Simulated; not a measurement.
**Relaxation path: Zr$_{2}$S (1T layer)**

DFT, PBE, PAW with the program's default frozen-core files, scalar-relativistic; a Γ-centred 9×9×1 k mesh, Fermi–Dirac smearing of 0.05 eV, no spin polarisation. The run relaxes the plane's vectors and the atoms.

Command: `dft run input.yaml --threads 2 --pin off --max-ram 4096MiB --backend cpu --events-out ev --progress --plain --runs-dir out` It took 15 s on 2 threads of Arm Neoverse V2, on a shared host, peak memory 0.56 GiB.

```yaml
crystal:
  lattice:
    - [3.808, 0.0, 0.0]
    - [-1.904, 3.2978247376, 0.0]
    - [0.0, 0.0, 22.0]
  atoms:
    - { symbol: S, position: [0.0, 0.0, 0.5] }
    - { symbol: Zr, position: [0.3333333333, 0.6666666667, 0.5763636364] }
    - { symbol: Zr, position: [0.6666666667, 0.3333333333, 0.4236363636] }
  periodic: [true, true, false]
kpoints:
  mp_grid: { grid: [9, 9, 1] }
scf:
  occupations: { method: fermi_dirac, width: 0.05 }
hamiltonian:
  xc: pbe
  pseudopotentials: { kind: paw }
output:
  forces: true
  stress: true
relax:
  f_tol: 0.01
  max_steps: 60
  cell: {}
```

The program lengthens the vector along the normal, which doesn't repeat.

Each step lists its free energy a cell above the last geometry, the cell vectors (Å), and Cartesian positions (Å) with forces (eV/Å).

The first step:

```
step 1  dF = 1630.37 meV
  cell 3.8080 0.0000 0.0000  -1.9040 3.2978 0.0000  0.0000 0.0000 30.5200
  S 0.0000 0.0000 11.0000   0.0000 0.0000 0.0000
  Zr 0.0000 2.1986 12.6800   0.0000 0.0000 -2.2851
  Zr 1.9040 1.0993 9.3200   0.0000 0.0000 2.2851
```

Task: Where does the relaxation end, and by which steps?

Result: After 5 geometries, with a shortest distance of 2.472 Å. The further steps:
```
step 2  dF = 584.13 meV
  cell 3.7481 0.0000 0.0000  -1.8741 3.2460 0.0000  0.0000 0.0000 30.5200
  S 0.0000 0.0000 11.0000   0.0000 0.0000 0.0000
  Zr 0.0000 2.1640 12.4876   0.0000 0.0000 -1.6594
  Zr 1.8741 1.0820 9.5124   0.0000 0.0000 1.6594
step 3  dF = 83.97 meV
  cell 3.6881 0.0000 0.0000  -1.8441 3.1940 0.0000  0.0000 0.0000 30.5200
  S 0.0000 0.0000 11.0000   0.0000 0.0000 0.0000
  Zr 0.0000 2.1293 12.2926   0.0000 0.0000 0.0664
  Zr 1.8441 1.0647 9.7074   0.0000 0.0000 -0.0664
step 4  dF = 0.07 meV
  cell 3.5680 0.0000 0.0000  -1.7840 3.0900 0.0000  0.0000 0.0000 30.5200
  S 0.0000 0.0000 11.0000   0.0000 0.0000 0.0000
  Zr 0.0000 2.0600 12.3680   0.0000 0.0000 -0.0010
  Zr 1.7840 1.0300 9.6320   0.0000 0.0000 0.0010
step 5  dF = 0.00 meV
  cell 3.5637 0.0000 0.0000  -1.7819 3.0863 0.0000  0.0000 0.0000 30.5200
  S 0.0000 0.0000 11.0000   0.0000 0.0000 0.0000
  Zr 0.0000 2.0575 12.3703   0.0000 0.0000 -0.0025
  Zr 1.7819 1.0288 9.6297   0.0000 0.0000 0.0025
step 6  dF = 0.86 meV  (same geometry on a basis chosen anew; earlier energies don't compare to the last digit)
  cell 3.5637 0.0000 0.0000  -1.7819 3.0863 0.0000  0.0000 0.0000 30.5200
  S 0.0000 0.0000 11.0000   0.0000 0.0000 0.0000
  Zr 0.0000 2.0575 12.3703   0.0000 0.0000 -0.0017
  Zr 1.7819 1.0288 9.6297   0.0000 0.0000 0.0017
```
